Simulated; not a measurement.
**RbPd: convergence with k mesh**

Input of the first run (k mesh 2 × 2 × 2); the others differ in this setting and in those tied to it:

input.yaml

```yaml
crystal:
  lattice:
    - [0.0, 3.11489902, 3.11489902]
    - [3.11489902, 0.0, 3.11489902]
    - [3.11489902, 3.11489902, 0.0]
  atoms:
    - { symbol: Rb, position: [0.498879, 0.505389, 0.491179] }
    - { symbol: Pd, position: [0.002569, -0.007217, -0.000703] }
hamiltonian:
  xc: pbe
  pseudopotentials: { kind: paw }
kpoints:
  mp_grid: { grid: [2, 2, 2] }
scf:
  occupations: { method: gaussian, width: 0.1 }
output:
  forces: true
  stress: true
  eigenvalues: true
```

Potentials or basis: built-in PAW.

Launch:

```sh
$ dft run input.yaml --threads 2 --pin off --max-ram 5632MiB --backend cpu --events-out ev --progress --plain --runs-dir out
```

The cell isn't the ideal one: atoms moved at random, drawn with an rms of 0.05 Å.

The cell was built by a generator and needn't be a form met in nature.

Hardware: 2 threads of AMD EPYC 9R45 96-Core Processor (Zen 5), on a shared host.

| k mesh | energy less the tightest run, at zero smearing (meV/atom) | pressure (GPa) | largest force (eV/Å) | SCF cycles | CPU time (s) | peak memory (GiB) |
| --- | --- | --- | --- | --- | --- | --- |
| 2 × 2 × 2 | 100.41 | 2.64 | 0.036 | 7 | 0.44 | 0.34 |
| 3 × 3 × 3 | -56.32 | 3.17 | 0.069 | 7 | 0.7 | 0.36 |
| 4 × 4 × 4 | 37.27 | 3.88 | 0.059 | 7 | 1.2 | 0.39 |
| 5 × 5 × 5 | -13.36 | 3.57 | 0.063 | 6 | 1.9 | 0.42 |
| 7 × 7 × 7 | -5.29 | 3.54 | 0.064 | 8 | 5.1 | 0.5 |
| 8 × 8 × 8 | 4.19 | 3.42 | 0.066 | 7 | 7.2 | 0.61 |
| 10 × 10 × 10 | 1.42 | 3.44 | 0.066 | 7 | 14 | 0.83 |
| 12 × 12 × 12 | 0.00 | 3.43 | 0.066 | 7 | 25 | 1.1 |

Against the tightest run, the pressure stays within 0.1 GPa from 8 × 8 × 8 on; the largest force stays within 0.005 eV/Å from 5 × 5 × 5 on. Not settled before the last step: the energy (to 1 meV/atom). Meshes of other sizes hit other points, so gaps and Fermi surfaces needn't settle smoothly. The tightest run that finished is the yardstick and may itself not be fully converged.
